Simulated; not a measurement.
## TlCl: changes ranked by their effect on the pressure

```yaml
crystal:
  lattice:
    - [0.00000, 3.26551, 3.26551]
    - [3.26551, 0.00000, 3.26551]
    - [3.26551, 3.26551, 0.00000]
  atoms:
    - { symbol: Tl, position: [0.00000, 0.00000, 0.00000] }
    - { symbol: Cl, position: [0.50000, 0.50000, 0.50000] }
```

Atoms are numbered in the order listed.

The structure comes from a relaxation in the same program, started in the rocksalt type, and has space group Fm-3m. Whether it is a known phase or the ground state wasn't checked.

Method: DFT, PBE, all-electron LAPW, scalar-relativistic.

The runs use a Γ-centred 12×12×12 k mesh, Fermi–Dirac smearing of 0.05 eV, basis error target 1 meV/atom, no spin polarisation.

Spin–orbit coupling is off unless a change turns it on.

In this reference run the pressure is 0.0 GPa (positive in compression). Each change below is made alone, on the same k mesh, with fractional coordinates held unless an atom is moved; x, y and z are the Cartesian axes.

Question: One change shifts the pressure by -3.1 GPa. Which?
A. functional pbesol
B. functional lda
C. functional r2scan
D. no relativity
E. volume scaled by 0.975
F. spin-orbit coupling on

Answer: B. The others give: functional pbesol, -1.7 GPa; spin-orbit coupling on, -0.2 GPa; volume scaled by 0.975, +0.5 GPa; no relativity, +1.2 GPa; functional r2scan, -0.9 GPa.

Cost: 7 timed runs behind this (inputs of 2 atoms) needed 16 s to 2 min of wall time each (median 19 s), on one thread of Arm Neoverse V1 (where recorded). Launch command: `dft run input.yaml --threads 1 --pin off --max-ram 2048MiB --backend cpu --events-out ev --progress --plain --runs-dir out`. Some hosts were shared, and the program was a development build.
